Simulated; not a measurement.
# Settings compared: Bi$_{2}$Pd

Run with:

```bash
dft run input.yaml --threads 1 --pin off --max-ram 2560MiB --backend cpu --events-out ev --progress --plain --runs-dir out
```

The input file (plane waves):

```yaml
crystal:
  lattice:
    - [0.0, 4.090239, 0.0]
    - [6.481171, -2.04512, 0.0]
    - [1.063502, 0.0, -5.477242]
  atoms:
    - { symbol: Pd, position: [0.23124, 0.46248, 0.6517] }
    - { symbol: Pd, position: [0.76876, 0.53752, 0.3483] }
    - { symbol: Bi, position: [0.41717, 0.83434, 0.3019] }
    - { symbol: Bi, position: [0.58283, 0.16566, 0.6981] }
    - { symbol: Bi, position: [0.15928, 0.31856, 0.17996] }
    - { symbol: Bi, position: [0.84072, 0.68144, 0.82004] }
  symmetry: { tolerance: 0.0003 }
kpoints:
  mp_grid: { grid: [5, 5, 4], shift: [0, 0, 0] }
magnetization:
  spin_polarized: false
scf:
  occupations: { method: tetrahedron }
hamiltonian:
  pseudopotentials: { kind: paw }
  xc: r2scan
basis:
  ecutwfc: 500
output:
  forces: true
  stress: true
  eigenvalues: true
```

Origin of the cell: a known structure type with other elements, at an estimated volume, so it need not be a known compound.

Output of this run (shortened):

```
Warning: output.forces, output.stress, relax.cell or npt_langevin: where a Kohn–Sham band that disperses or a degenerate level is filled in part under the method tetrahedron, the forces or th […]
band count auto-derived: 59 (N_el = 96.0; filled up to band 48; 58 by the electrons, moments and atoms)
Pseudopotentials: kind: paw
Pseudopotential: Pd, paw, valence charge 18, recommended cutoff 500 eV (meta_gga), Pd.paw
Pseudopotential: Bi, paw, valence charge 15, recommended cutoff 500 eV (meta_gga), Bi.paw
Functional definition: r2SCAN
  exchange = r2scan_x(k0 = k0, k1 = k1, a1 = a1)
  correlation = r2scan_c
Crystal: 6 atoms, lattice volume = 145.199 Å³
Basis set: ecut = 500 eV, 3713 PW (Γ), exchange–correlation on 120×200×180 points (64 copies of the dense FFT grid, shifted against one another)
Bands: 59, of which v1, the nominal top of the filled ones, is band 48 counted from 1 (47 counted from 0)
[… 9 lines left out …]
Initial density: superposition of atomic densities (neutral atoms: chi_scale 0, normalization atom), corrected by the library's trained network
Functional: x = r2scan, c = r2scan; τ floored in thin density (d = 2e-4 eV/Å³)
SCF iter   1: F=—  HF=-63616.368135 eV  Δρ=6.93e-3  dr2=4.65e-2  dr2_τ=2.32e-2  defer=41
SCF iter   2: F=—  HF=-63616.408769 eV  Δρ=3.79e-3  dr2=1.22e-2  dr2_τ=8.32e-4  defer=123
SCF iter   3: F=—  HF=-63616.410976 eV  Δρ=1.55e-3  dr2=5.65e-3  dr2_τ=3.27e-4  defer=123
SCF iter   4: F=—  HF=-63616.410828 eV  Δρ=4.65e-4  dr2=5.53e-4  dr2_τ=1.63e-5  defer=123
SCF iter   5: F=—  HF=-63616.411011 eV  Δρ=2.34e-4  dr2=1.09e-4  dr2_τ=1.23e-6  defer=123
SCF iter   6: F=—  HF=-63616.411102 eV  Δρ=5.30e-5  dr2=9.32e-6  dr2_τ=2.49e-7  defer=123
SCF iter   7: F=—  HF=-63616.411080 eV  Δρ=1.77e-5  dr2=8.85e-7  dr2_τ=1.31e-8  defer=123
SCF iter   8: F=-63616.411079 eV  HF=-63616.411079 eV  Δρ=6.52e-6  dr2=8.54e-8  dr2_τ=9.74e-10
SCF 1 converged in 8 iterations: F = -63616.411079 eV  dr2 = 8.54e-8
SCF converged after 8 iterations
Stability not checked: this state was not tested for a lower state beside it, because cold or Methfessel-Paxton smearing, or corrected tetrahedra, fill the levels in a way that the test cannot read (fill_not_monotonic; […]
Free energy (F): -63616.411079 eV
Harris-Foulkes:  -63616.411079 eV  (|F-HF|=2.57e-8)
Internal energy: -63616.411050 eV  (E = F + TS)
E sigma→0 (E₀):  -63616.411079 eV
Entropy (-TS):   -0.000029 eV (-0.005 meV/atom)
Fermi energy:    14.402890 eV
--- Per-component energies (eV) ---
  E_band       = -752.082151
  E_kinetic    = 2248.560314
  E_local      = -11862.879265  (includes V_loc(G=0)·N_el)
  E_nonlocal   = 2681.317082
  E_hartree    = 4541.889066
  E_xc         = -888.663373
  E_vxc        = -1098.817747  (∫ρ·V_xc dr)
  E_paw        = -50301.658659  (= ΣΔE_a)
  E_vpaw       = -1882.448495  (= ΣTr[D̂ρ^β])
  E_aug_tail   = -0.000843  (compensation charges beyond the density's cutoff)
  E_vtau       = 78.406609  (kinetic-family band-sum trace: ∫τ·v_τ [+ j·A + Jᵃ·Aᵃ] dr)
  E_ewald      = -10037.573387
  E_core_change = 2.598016  (= ΣΔE_core)
  E_smearing   = -0.000029  (= −TS)
  Σ components = -63616.411079   (vs F -63616.411079, Δ=0.00e0)
--- Forces (eV/Å), atoms counted from 1 ---
  atom   1  Pd    -0.338409     0.000000    -1.273997
  atom   2  Pd     0.338409    -0.000000     1.273997
  atom   3  Bi     0.952783    -0.000000     0.324184
  atom   4  Bi    -0.952783     0.000000    -0.324184
  atom   5  Bi    -0.621424     0.000000     0.319126
  atom   6  Bi     0.621424    -0.000000    -0.319126
  max |Σ_I F_I| component: 0.00e0 eV/Å
--- Stress (GPa, compression-positive) ---
        6.621116       0.000000       0.143165
        0.000000      11.317619       0.000000
        0.143165       0.000000       8.401545
  P = ⅓ Tr σ = 8.7801 GPa (87.801 kbar)
```

The same input was run again with these changes:

1. `scf.mixing.preconditioner` default → none; `kpoints.mp_grid.shift` [0, 0, 0] → [0.5, 0.5, 0.5]
2. `scf.convergence.dr2_threshold` default → 1.0e-05; `hamiltonian.dispersion` default → d4
3. `scf.occupations.method` tetrahedron → gaussian; `scf.occupations.width` default → 0.15
4. `accuracy` default → high

| run | end | SCF iterations | P (GPa) | max force component (eV/Å) | moment (μB) | ΔE(σ→0) (meV/atom) |
| --- | --- | --- | --- | --- | --- | --- |
| base | converged | 8 | 8.78 | 1.274 | – | 0 |
| 1 | converged | 9 | 8.78 | 1.213 | – | -2.71 |
| 2 | converged | 6 | 7.71 | 1.275 | – | – |
| 3 | converged | 9 | 8.70 | 1.288 | – | 1.91 |
| 4 | converged | 12 | 8.78 | 1.274 | – | 0.00 |

Energies are compared only where functional, datasets, charge and starting cell are the same.

Not properties of the system: run 2 (too coarse or loose: `scf.convergence.dr2_threshold` = 1.0e-05).

Caveats of the base run: forces and stress under tetrahedra may miss the slope of the energy; no spin-orbit coupling, though heavy elements are present; the k mesh is coarse if the cell is a metal.

Run 1: the k mesh keeps only part of the crystal's symmetry.
Run 2: the SCF threshold is loose for forces.

Time of the base run: 28 s on 1 thread of Arm Neoverse V2, on a shared host, peak memory 0.79 GiB, from the program's own first density.
